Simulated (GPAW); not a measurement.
CuO:

```
CELL_PARAMETERS angstrom
2.83633 0.00000 0.00000
-1.41816 2.45633 0.00000
0.00000 0.00000 2.76811
ATOMIC_POSITIONS crystal
Cu 0.00000 0.00000 0.00000
O 0.66667 0.33333 0.50000
```

Measurements of this composition are mostly on another form, of space group No. 15.

Base run:

- Program: GPAW 26.7.0
- Functional: PBEsol
- Potentials or basis: PAW data sets generated in the run's folder for this functional
- Cutoff: 800 eV
- Basis: pw
- k mesh: 8 × 8 × 7
- Occupations: fermi-dirac, width 0.05 eV
- Spin: no spin polarisation

Its results: pressure -7.7 GPa.

Problem. The run is repeated on the same cell with these changes: functional from PBEsol to PW91. What comes out?

Solution. Pressure 0.1 GPa.

PW91 binds less tightly than PBEsol, so the same cell stands under more pressure.

Caveats: with this Cu data set, volumes or pressures lay over 1.5 % or 2 GPa off other programs in two to four cells of ten; an odd number of electrons without spin polarisation forces a metal; a magnetic or distorted state may lie lower; the run has no spin polarisation.

Wall-clock times with 2 atoms in the input: PBEsol band structure, 51 s; PW91 band structure, 52 s. They ran on one thread of Intel Xeon Platinum 8259CL (Skylake/Cascade Lake). Each time covers all that its run computed. The hosts were shared, so the times are rough.
